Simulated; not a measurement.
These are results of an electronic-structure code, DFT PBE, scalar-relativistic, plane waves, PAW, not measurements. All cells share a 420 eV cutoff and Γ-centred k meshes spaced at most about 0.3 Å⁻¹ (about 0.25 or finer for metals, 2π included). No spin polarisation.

Temperature and zero-point effects are left out.

Task: Which of these relaxed structures of Rb₃Sr₂P₃ is the lowest in energy?
A.

```xyz
8
Lattice="2.5827 1.4911 12.3924 -2.5827 1.4911 12.3924 0.0000 -2.9822 12.3924" Properties=species:S:1:pos:R:3 pbc="T T T"
Rb    0.0000    0.0000    8.5797
Rb    0.0000    0.0000   28.2261
Rb    0.0000    0.0000   23.6552
Sr    0.0000    0.0000    1.5012
Sr    0.0000    0.0000   18.3282
P     0.0000    0.0000    4.7454
P     0.0000    0.0000   31.9857
P     0.0000    0.0000   13.0990
```

B.

```xyz
8
Lattice="4.4863 2.5902 3.5846 -4.4863 2.5902 3.5846 0.0000 -5.1803 3.5846" Properties=species:S:1:pos:R:3 pbc="T T T"
Rb    1.1277    1.9533    5.3769
Rb   -2.2555    0.0000    5.3769
Rb    1.1277   -1.9533    5.3769
Sr    0.0000    0.0000    1.8167
Sr    0.0000    0.0000    8.9371
P     3.1046    0.1971    3.5846
P    -1.7230    2.5902    3.5846
P    -1.3816   -2.7872    3.5846
```

Result: A. The other, B, lies 57 meV/atom higher. Forms: A R3m; B R32. Counting P atoms around Rb and Sr (those within 1.25 times the shortest such distance or 1.15 times the sum of covalent radii; a plus sign parts nearer from farther groups; a slash parts the counts of unlike sites): A has Rb 3/3+1/3+4, Sr 4/6; B has Rb 4, Sr 6. Both come from invented guesses. The lowest form computed isn't among them: it has space group Cm (No. 8), 33.4 Å³/atom and lies 181 meV/atom below the best shown.

Cells relaxed within their symmetry can be saddle points. Some types were kept out of the candidates beforehand, so the set may lack a known form.
